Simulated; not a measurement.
# Structure relaxation of Si3Sb

Method: DFT PBE, scalar-relativistic, plane waves, PAW. Cutoff 420 eV, Γ-centred k mesh, Gaussian smearing, no spin polarisation in the final step.

The start puts Si3Sb on the Na3As structure type (P6_3/mmc, No. 194), with Sb in place of As, Si in place of Na, at a guessed volume.

```yaml
crystal:
  lattice:
    - [4.80527, 0.00000, 0.00000]
    - [-2.40263, 4.16148, 0.00000]
    - [0.00000, 0.00000, 8.39492]
  atoms:
    - { symbol: Si, position: [0.00000, 0.00000, 0.25000] }
    - { symbol: Si, position: [0.00000, 0.00000, 0.75000] }
    - { symbol: Si, position: [0.33333, 0.66667, 0.58330] }
    - { symbol: Si, position: [0.66667, 0.33333, 0.08330] }
    - { symbol: Si, position: [0.33333, 0.66667, 0.91670] }
    - { symbol: Si, position: [0.66667, 0.33333, 0.41670] }
    - { symbol: Sb, position: [0.33333, 0.66667, 0.25000] }
    - { symbol: Sb, position: [0.66667, 0.33333, 0.75000] }
```

Steps on the 12×12×6 mesh (8 atoms). 5 of 6 steps are shown, and the free energy counts from the last. Trial steps that were taken back and renewals of the plane-wave basis can be among the rows.

```tsv
step	ΔF (meV/atom)	V (Å³/atom)	P (GPa)	largest force component (eV/Å)
1	12.1	20.98	-1.63	0.307
2	5.0	20.18	0.87	0.143
3	1.3	20.36	0.35	0.091
4	0.0	20.47	0.18	0.017
6	0.0	20.52	0.01	0.001
```

A final relaxation ran on a 12×12×6 mesh. The relaxed crystal, P6_3/mmc (No. 194):

Space group P6_3/mmc (No. 194). a = 4.790 Å, b = 4.790 Å, c = 8.260 Å, α = 90.00°, β = 90.00°, γ = 120.00°
```json
{"atom": "Si", "site": "2b", "symmetry": "-6m2", "x": "0.0000", "y": "0.0000", "z": "0.2500"}
{"atom": "Si", "site": "4f", "symmetry": "3m.", "x": "0.3333", "y": "0.6667", "z": "0.5954"}
{"atom": "Sb", "site": "2c", "symmetry": "-6m2", "x": "0.3333", "y": "0.6667", "z": "0.2500"}
```

| Item | Value |
| --- | --- |
| Volume per atom | 20.52 Å³ |
| Density | 4.17 g/cm³ |
| Energy over the elements | 0.84 eV/atom |
| Gap on the 12×12×6 mesh | 0 eV (a metal) |

The zero of energy is the elements' standard structures at the same level; no fitted shifts are applied.

The final run used a 12×12×6 mesh on its 8-atom cell and 0.10 eV smearing. For metals, differences of a few meV/atom aren't resolved. Spin–orbit coupling is left out.

Symmetry constrained the relaxation, so the result can be a saddle point.

Cost: 2 runs of about 2.1 core-minutes in all, on Arm Neoverse V2 (shared hosts).